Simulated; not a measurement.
What settings do to one calculation: Si started on a Se site in 1H monolayer MoSe2, 12 atoms, charge 0

unnamed code (PAW, plane waves), atoms fixed. The base input:

```yaml
crystal:
  lattice:
    - [6.534997, 0.000000, 0.000000]
    - [-3.267499, 5.659474, 0.000000]
    - [0.000000, 0.000000, 18.000000]
  atoms:
    - { symbol: Mo, position: [0.166392, 0.358568, 0.505404] }
    - { symbol: Mo, position: [0.172757, 0.851185, 0.505154] }
    - { symbol: Mo, position: [0.688872, 0.364559, 0.506691] }
    - { symbol: Mo, position: [0.641478, 0.829249, 0.504438] }
    - { symbol: Si, position: [0.317595, 0.155200, 0.595499] }
    - { symbol: Se, position: [0.308379, 0.635394, 0.594903] }
    - { symbol: Se, position: [0.834989, 0.174719, 0.591133] }
    - { symbol: Se, position: [0.821721, 0.652410, 0.585252] }
    - { symbol: Se, position: [0.356611, 0.159411, 0.403569] }
    - { symbol: Se, position: [0.312385, 0.619059, 0.414633] }
    - { symbol: Se, position: [0.875180, 0.187965, 0.411029] }
    - { symbol: Se, position: [0.829735, 0.644072, 0.403407] }
kpoints:
  mp_grid: { grid: [2, 2, 1] }
hamiltonian:
  xc: pbesol
scf:
  occupations: { method: fermi_dirac, width: 0.01 }
output:
  forces: true
  eigenvalues: true
  stress: true
  populations: true
```

Command:

```sh
dft run in.yaml --threads 7 --pin off --max-ram 13300MiB --runs-dir r --events-out ev --progress --plain
```

It converged in 10 iterations and 3.3 s of wall time on 7 threads of a Neoverse-V2 processor, on a host shared with other runs; peak host memory 1.8 GiB; largest force component 5.71 eV/Å, pressure 2.48 GPa. The cutoff was the default, 420 eV. The base isn't a converged reference: it has few k points, and its atoms are unrelaxed. Each run below changes the keys shown and caps the iterations.

| run | changed | ending | iterations | free energy less the base (meV per atom) | rms change of forces (eV/Å) | change of pressure (GPa) | wall time (s, shared host) |
| --- | --- | --- | --- | --- | --- | --- | --- |
| 1 | max_iter 14, mixing beta 0.1 | converged | 13 | 0.0 | 0.000 | 0.00 | 2.8 CPU |
| 2 | accuracy low (cutoff and grids as in the base), max_iter 60 | converged | 10 | 0.0 | 0.000 | 0.00 | 2.6 CPU |
| 3 | ecutrho_ratio 6, max_iter 80 | converged | 10 | 0.0 | 0.000 | 0.00 | 2.7 CPU |
| 4 | accuracy low (cutoff and grids as in the base), max_iter 100 | converged | 10 | 0.0 | 0.000 | 0.00 | 2.5 CPU |
| 5 | xc_grid 2 (2 is the default), max_iter 60, k points a 1×1×2 mesh centred on Γ | converged | 25 | 298.0 | 0.915 | 0.87 | 3.4 CPU |
| 6 | initial_magnetization 8, mixing beta 0.01, max_iter 90, k points a 2×2×2 mesh centred on Γ | converged | 16 | -1.6 | 0.160 | -0.06 | 15 CPU |
| 7 | mixing beta 0.01, occupations tetrahedron, max_iter 80 | converged | 19 | 1.9 | 0.054 | 0.00 | 3.5 CPU |
| 8 | mixing algorithm anderson, dispersion d3bj, max_iter 80 | converged | 10 | other zero | 0.050 | -0.56 | 2.5 CPU |

«Other zero»: another functional, charge or dispersion term moves the zero of energy, so the difference says nothing of accuracy.

Question: Which changes leave the result alone, and which of the same physical model moves the forces most?

Answer: The forces move by under 0.002 eV/Å in runs 1, 2, 3, 4. Run 5 (xc_grid 2 (2 is the default), max_iter 60, k points a 1×1×2 mesh centred on Γ) moves them most among the runs with the same functional, charge and dispersion term, by 0.915 eV/Å.
